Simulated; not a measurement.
Input

```yaml
crystal:
  lattice:
    - [0.0, 1.8000421231, 1.8000421231]
    - [1.8000421231, 0.0, 1.8000421231]
    - [1.8000421231, 1.8000421231, 0.0]
  atoms:
    - { symbol: Ni, position: [0.0, 0.0, 0.0], spin: 0.691 }
hamiltonian:
  xc: rpbe
  pseudopotentials:
    kind: paw
    paw:
      Ni: "pseudopotentials/Ni.paw"
basis:
  ecutwfc: 420
  fft_grid_basis: typed
kpoints:
  mp_grid: { grid: [25, 25, 25], shift: [0, 0, 0] }
magnetization:
  spin_polarized: true
scf:
  occupations: { method: fermi_dirac, width: 0.05 }
output:
  stress: true
```

Output

```
Engine: dft, aarch64-unknown-linux-gnu
Pseudopotentials: kind: paw
Pseudopotential: Ni, paw, valence charge 18, recommended cutoff 420 eV (normal) 
Functional definition: RPBE
  parameter kappa = 0.804
  parameter beta = 0.06672455060314922
  exchange = rpbe_x(kappa = kappa, mu = beta*pi^2/3)
  correlation = pbe_c(beta = beta)
Crystal: 1 atoms, lattice volume = 11.665 Å³
Basis set: ecut = 420 eV, 259 PW (Γ)
Bands: 14, of which v1, the nominal top of the filled ones, is band 9 counted from 1 (8 counted from 0)
Symmetry: 48 space group operations
Space group: Fm-3m (ITA 225), of the structure as read, at distance tolerance 2.3e-5 Å
Magnetic group: BNS 225.116 (UNI 1618), of the structure as read, at distance tolerance 2.3e-5 Å
k-points: 455 of 15625
Non-local potential: Ni, projectors of the file, l = 0: 3, l = 1: 2, l = 2: 3, l = 3: 1
PAW form: soft (Blöchl's): semilocal exchange-correlation on the pseudo side does not see the compensation charge
PAW frozen core: Ni, regenerated for the run's functional, and the local potential with it (the file was generated under x = pbe(κ = 0.804, μ = 0.2195149727645171), c = pbe(β = 0.06672455060314922))
PAW one-centre angular grid: Ni, 590 points (default); XC on 64 Gauss nodes
Initial density: superposition of atomic densities (chi_scale 0.1, normalization cell)
Starting moments: Σ|m| = 0.691 μB on 1 of 1 site
Initial wavefunctions: pseudopotential atomic-orbital guess
Functional: x = rpbe, c = pbe(β = 0.06672455060314922)
iter 1 solved again at ethr=1.97e-3 eV; its pass at ethr=3.10e-3 eV (dr2=3.54e-1 eV) is discarded
SCF iter   1: F=—  HF=-5844.003626 eV  |F-HF|=—  |Δ(HF+E_count)|=         —  Δρ=7.96e-2 (↑1.60e-2 ↓7.96e-2)  dr2=3.58e-1  dr2_m=2.22e-1  M=0.846 μB ∫|m|=0.912 μB  β_m=0.30  ethr=1.97e-3  ⟨swp⟩=1.0  Hψ=87061  notcnv=0
Mixer restart at iter 1: flushing history
SCF iter   2: F=—  HF=-5843.985560 eV  |F-HF|=—  |Δ(HF+E_count)|=   1.81e-2  Δρ=5.30e-2 (↑5.30e-2 ↓1.45e-2)  dr2=2.13e-1  dr2_m=5.46e-2  M=0.773 μB ∫|m|=0.846 μB  β_m=0.28  ethr=1.97e-3  ⟨swp⟩=2.3  Hψ=21311  notcnv=0
SCF iter   3: F=—  HF=-5844.219237 eV  |F-HF|=—  |Δ(HF+E_count)|=   2.34e-1  Δρ=2.76e-2 (↑2.76e-2 ↓1.40e-2)  dr2=1.73e-2  dr2_m=3.91e-2  M=0.775 μB ∫|m|=0.855 μB  β_m=0.38  ethr=1.18e-3  ⟨swp⟩=2.1  Hψ=24011  notcnv=0  defer=344
SCF iter   4: F=—  HF=-5844.589954 eV  |F-HF|=—  |Δ(HF+E_count)|=   3.71e-1  Δρ=1.28e-2 (↑1.28e-2 ↓9.96e-3)  dr2=3.10e-2  dr2_m=1.11e-3  M=0.722 μB ∫|m|=0.817 μB  β_m=0.73  ethr=9.63e-5  ⟨swp⟩=2.5  Hψ=23235  notcnv=0  defer=354
SCF iter   5: F=—  HF=-5844.725145 eV  |F-HF|=—  |Δ(HF+E_count)|=   1.35e-1  Δρ=9.72e-3 (↑5.75e-3 ↓9.72e-3)  dr2=1.61e-2  dr2_m=5.65e-4  M=0.676 μB ∫|m|=0.783 μB  β_m=0.84  ethr=9.63e-5  ⟨swp⟩=2.3  Hψ=23369  notcnv=0  defer=354
SCF iter   6: F=—  HF=-5844.734501 eV  |F-HF|=—  |Δ(HF+E_count)|=   9.36e-3  Δρ=1.12e-3 (↑6.31e-4 ↓1.12e-3)  dr2=2.08e-4  dr2_m=7.08e-6  M=0.663 μB ∫|m|=0.774 μB  β_m=0.92  ethr=8.94e-5  ⟨swp⟩=2.2  Hψ=21903  notcnv=0  defer=363
SCF iter   7: F=—  HF=-5844.734551 eV  |F-HF|=—  |Δ(HF+E_count)|=   4.92e-5  Δρ=5.56e-4 (↑2.78e-4 ↓5.56e-4)  dr2=4.90e-5  dr2_m=2.30e-6  M=0.663 μB ∫|m|=0.774 μB  β_m=0.96  ethr=1.16e-6  ⟨swp⟩=2.0  Hψ=18835  notcnv=0  defer=363
SCF iter   8: F=—  HF=-5844.734554 eV  |F-HF|=—  |Δ(HF+E_count)|=   3.35e-6  Δρ=7.21e-5 (↑1.57e-5 ↓7.21e-5)  dr2=4.72e-7  dr2_m=1.40e-7  M=0.662 μB ∫|m|=0.773 μB  β_m=0.94  ethr=2.72e-7  ⟨swp⟩=2.3  Hψ=16797  notcnv=0  defer=363
SCF iter   9: F=—  HF=-5844.734554 eV  |F-HF|=—  |Δ(HF+E_count)|=   2.21e-7  Δρ=1.13e-5 (↑5.69e-6 ↓1.13e-5)  dr2=2.02e-8  dr2_m=1.03e-9  M=0.662 μB ∫|m|=0.773 μB  β_m=0.92  ethr=2.62e-9  ⟨swp⟩=2.3  Hψ=19116  notcnv=0  defer=363
SCF iter  10: F=-5844.734554 eV  HF=-5844.734554 eV  |F-HF|=1.86e-9  |Δ(HF+E_count)|=  7.16e-10  Δρ=4.20e-6 (↑1.68e-6 ↓4.20e-6)  dr2=2.45e-9  dr2_m=1.98e-10  M=0.662 μB ∫|m|=0.773 μB  ethr=1.12e-10  ⟨swp⟩=2.2  Hψ=39527  notcnv=0
SCF 1 converged in 10 iterations: F = -5844.734554 eV  dr2 = 2.45e-9
SCF converged after 10 iterations
Magnetization: 0.6625 μB (9.3312 up, 8.6688 down)
Absolute magnetization: 0.7742 μB (∫|ρ↑−ρ↓|, with the PAW one-centre terms)
Spin contamination: 0.0097 ħ² per cell (⟨S²⟩ above its minimum at these occupations)
Per-site moments (μB) at R_I (Å): [(0.7084286047397672, 1.050078143123988)]
Free energy (F): -5844.734554 eV
Harris-Foulkes:  -5844.734554 eV  (|F-HF|=1.86e-9)
Internal energy: -5844.719381 eV  (E = F + TS)
E sigma→0 (E₀):  -5844.726968 eV
Entropy (-TS):   -0.015173 eV (-15.173 meV/atom)
Fermi energy:    16.807011 eV
--- Per-component energies (eV) ---
  E_band       = -307.544179
  E_kinetic    = 280.541228
  E_local      = -3551.813171  (includes V_loc(G=0)·N_el)
  E_nonlocal   = 636.266678
  E_hartree    = 1480.981042
  E_xc         = -84.111812
  E_vxc        = -108.274221  (∫ρ·V_xc dr)
  E_paw        = -1635.691558  (= ΣΔE_a)
  E_vpaw       = -526.223442  (= ΣTr[D̂ρ^β])
  E_aug_tail   = 0.000514  (compensation charges beyond the density's cutoff)
  E_ewald      = -2970.847957
  E_core_change = -0.044345  (= ΣΔE_core)
  E_smearing   = -0.015173  (= −TS)
  E_closure    = 0.000000  (closes the sum)
  Σ components = -5844.734554   (vs F -5844.734554, Δ=0.00e0)
--- Stress (GPa, compression-positive) ---
       -6.435404      -0.000000       0.000000
        0.000000      -6.435404      -0.000000
       -0.000000       0.000000      -6.435404
  P = ⅓ Tr σ = -6.4354 GPa (-64.354 kbar)
```

The RPBE equation of state behind this needed 6.4 s of wall time on 4 threads (processor not recorded). The program was a development build.
